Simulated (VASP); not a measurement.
The system is GePd.

```
Ge Pd
1.0
     1.53696   -2.27911    0.00000
     1.53696    2.27911    0.00000
     0.00000    0.00000    4.38953
Ge Pd
1 1
Direct
  0.50000 0.50000 0.50000
  0.00000 0.00000 0.00000
```

The cell was built by a generator and needn't be a form met in nature.

- Program: VASP 6.6.1
- Task: relaxation of cell and atoms
- Functional: PBE
- Potentials or basis: VASP PAW PBE potentials, release 64 (Ge_d, Pd)
- Cutoff: 520 eV
- k mesh: 8 × 8 × 5
- Occupations: gaussian, width 0.15 eV
- Spin: no spin polarisation

At the start: pressure 7.2 GPa; volume 15.38 Å³/atom.

Problem. Where does the relaxation end?

Solution. Over 21 steps the energy falls by 65.7 meV/atom and the volume is 16.43 Å³/atom (+6.9 %); space group Cmmm (No. 65, to 0.05 Å).

The path:
```tsv
step	energy change (eV)	largest force (eV/Å)	pressure (GPa)	volume (Å³)
1	0.0000	0.0000	7.17	30.75
2	-0.0908	0.0000	-5.67	33.86
3	-0.0960	0.0000	-4.22	33.11
4	-0.0952	0.0000	-2.80	32.94
5	-0.0956	0.0000	-2.44	33.01
6	-0.0959	0.0000	-3.63	33.06
7	-0.1261	0.0000	0.30	32.25
8	-0.1258	0.0000	2.07	32.21
9	-0.1261	0.0000	1.24	32.23
10	-0.1273	0.0000	-1.04	32.79
11	-0.1278	0.0000	-1.08	32.57
12	-0.1275	0.0000	-0.38	32.44
13	-0.1274	0.0000	0.52	32.42
14	-0.1275	0.0000	0.60	32.44
15	-0.1285	0.0000	0.39	32.62
16	-0.1276	0.0000	-2.50	33.16
17	-0.1289	0.0000	-0.24	32.82
18	-0.1285	0.0000	-0.91	33.00
19	-0.1293	0.0000	-1.32	32.99
20	-0.1311	0.0000	-0.69	32.95
21	-0.1313	0.0000	0.01	32.87
```

Final structure:
```cif
data_structure
_symmetry_space_group_name_H-M 'P 1'
_symmetry_Int_Tables_number 1
_cell_length_a 2.9683
_cell_length_b 2.9683
_cell_length_c 4.2589
_cell_angle_alpha 90.000
_cell_angle_beta 90.000
_cell_angle_gamma 118.844
_cell_volume 32.87
loop_
_atom_site_label
_atom_site_type_symbol
_atom_site_fract_x
_atom_site_fract_y
_atom_site_fract_z
_atom_site_occupancy
Ge1 Ge 0.50000 0.50000 0.50000 1
Pd1 Pd 0.00000 0.00000 0.00000 1
```

Run time: the PBE cell relaxation behind this (2 atoms in its input) needed 1.8 min of wall time on one MPI rank of Intel Xeon Platinum 8488C (Sapphire Rapids). Launch command: `mpirun -np 1 vasp_std > vasp.out`. The host was shared with other jobs.
